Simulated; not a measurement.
PaBr4:

```
Pa Br
1.0
    -4.41304    4.41304    3.97663
     4.41304   -4.41304    3.97663
     4.41304    4.41304   -3.97663
Pa Br
2 8
Cartesian
  0.0000 0.0000 0.0000
  0.0000 4.4130 1.9883
  4.4130 -1.6549 3.3889
  4.4130 1.6549 3.3889
  1.6549 0.0000 5.3772
  2.7582 4.4130 1.4006
  4.4130 2.7582 -1.4006
  0.0000 1.6549 2.5761
  2.7582 0.0000 0.5877
  6.0679 0.0000 0.5877
```

The cell was built by a generator and needn't be a form met in nature.

| Property | Result |
| --- | --- |
| Program | unnamed code |
| Task | single point |
| Functional | PBE |
| Potentials or basis | built-in PAW |
| Cutoff | 420 eV (not typed: the program's choice for these potentials) |
| k mesh | 5 × 5 × 5 |
| Occupations | fermi-dirac, width 0.05 eV |
| Spin | no spin polarisation |

On this cell: pressure 1.7 GPa; largest force 0.118 eV/Å; band gap on the k mesh none (metal or under the smearing width).

The same run follows on a disturbed copy (atoms moved at random, drawn with an rms of 0.05 Å):

```
Pa Br
1.0
    -4.41304    4.41304    3.97663
     4.41304   -4.41304    3.97663
     4.41304    4.41304   -3.97663
Pa Br
2 8
Direct
  0.00341 0.00231 0.00408
  0.75506 0.24283 0.49099
  0.24335 0.92933 0.31571
  0.61426 0.91890 0.68224
  0.66959 0.86442 0.18415
  0.67108 0.48645 0.80876
  0.13373 0.31657 0.80643
  0.51222 0.32905 0.18390
  0.07790 0.38387 0.31476
  0.06710 0.75401 0.68077
```

Task: What changes?

Result: The energy (extrapolated to zero smearing) moves by +8.2 meV/atom; pressure 1.7 GPa; largest force 1.159 eV/Å; band gap on the k mesh none (metal or under the smearing width).

Forces on the atoms (eV/Å):
```
Pa  -0.574 -0.110 -0.094
Pa   1.110 -0.313 -0.113
Br  -0.024 -0.001 -0.102
Br   0.053 -0.022 -0.023
Br  -0.647 -0.003 -0.232
Br  -0.194  0.078  0.121
Br   0.034  0.180  0.159
Br  -0.048  0.160 -0.097
Br   0.214 -0.033  0.249
Br   0.076  0.063  0.131
```

Stress tensor (GPa, compression positive):
```
1.89 0.02 0.15
0.02 1.40 0.06
0.15 0.06 1.83
```

Caveats: spin-orbit coupling is left out, which moves the levels of the heavy elements.

Run times: of two timed runs behind this (PBE single point; inputs of 10 atoms), the shorter took 6.6 s of wall time and the longer 40 s, on 4 threads of Arm Neoverse V1. Launch command: `dft run input.yaml --threads 4 --pin off --max-ram 10240MiB --backend cpu --events-out ev --progress --plain --runs-dir out`. The hosts were shared, and the program was a development build.
